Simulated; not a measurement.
**Stability checks on a candidate for Mg3Zn2S5**

The cell was found from a structure generator's guess, not taken from experiment.

Method: DFT PBE, scalar-relativistic, plane waves, PAW. Cutoff 420 eV, Γ-centred 10×10×10 mesh (10-atom cell), Gaussian smearing of 0.02 eV, no spin polarisation.

```xyz
10
Lattice="-1.8320 1.8320 12.9595 1.8320 -1.8320 12.9595 1.8320 1.8320 -12.9595" Properties=species:S:1:pos:R:3 pbc="T T T"
Mg    0.0000    0.0000   18.1189
Mg    0.0000    0.0000    7.8001
Mg    0.0000    0.0000   12.9595
Zn    0.0000    0.0000   23.3389
Zn    0.0000    0.0000    2.5801
S     0.0000    0.0000   20.7674
S     0.0000    0.0000   10.3775
S     0.0000    0.0000    0.0000
S     0.0000    0.0000   15.5415
S     0.0000    0.0000    5.1515
```

The zero of energy is the elements' standard structures at the same level; no fitted shifts are applied.

Question: These tests were run: energy against the elements; elastic tensor. What do they show?

Answer:

| test | result |
| --- | --- |
| energy against the elements | −1.060 eV/atom |
| elastic tensor | least eigenvalue 44 GPa |

It fails none of these tests. Whether a mixture of other phases lies lower isn't tested here. Phonons away from Γ weren't computed.

The reference form of S is held partly by dispersion forces, which this level lacks. The run for the elastic tensor used a 10×10×10 k mesh.

Wall-clock times with 10 atoms in the input, where recorded: PBE single point, 4.2 s; PBE cell relaxation (2 runs), 18 to 51 s each; PBE elastic-constant run, 18 min. They ran on 4 threads of Arm Neoverse V2. The times give a sense of scale, and aren't a controlled comparison. The hosts were shared with other jobs. The program was a development build.
